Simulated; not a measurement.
Free-standing sheet of C (a trial structure of the honeycomb type), relaxed with PBE+D3(BJ):

```
CELL_PARAMETERS angstrom
2.46572 0.00000 0.00000
-1.23286 2.13538 0.00000
0.00000 0.00000 28.00000
ATOMIC_POSITIONS crystal
C 0.33333 0.66667 0.50000
C 0.66667 0.33333 0.50000
```

Method: DFT PBE+D3(BJ), scalar-relativistic, plane waves, PAW. Plane waves to 420 eV, a k mesh through Γ of 21×21×1 on the computed 2-atom cell and Gaussian smearing (0.10 eV); no spin polarisation. The sheet is isolated along c (Coulomb cut-off).

For this level, the band gap on the sampled k points is none (metal or semimetal). The work function is 4.24 eV.

(1) What does PBE+D3(BJ) with spin-orbit coupling give at the same atoms (21×21×1 mesh, 420 eV)?

Results:

(1) Band gap on the sampled k points none (metal or semimetal); work function 4.24 eV.

Of two timed runs behind this (inputs of 2 atoms), the shorter needed 31 s of wall time and the longer 55 s, on one thread of Intel Xeon at 2.5 GHz (Skylake/Cascade Lake), where recorded. Some hosts were shared, so the times are rough. The program was a development build.
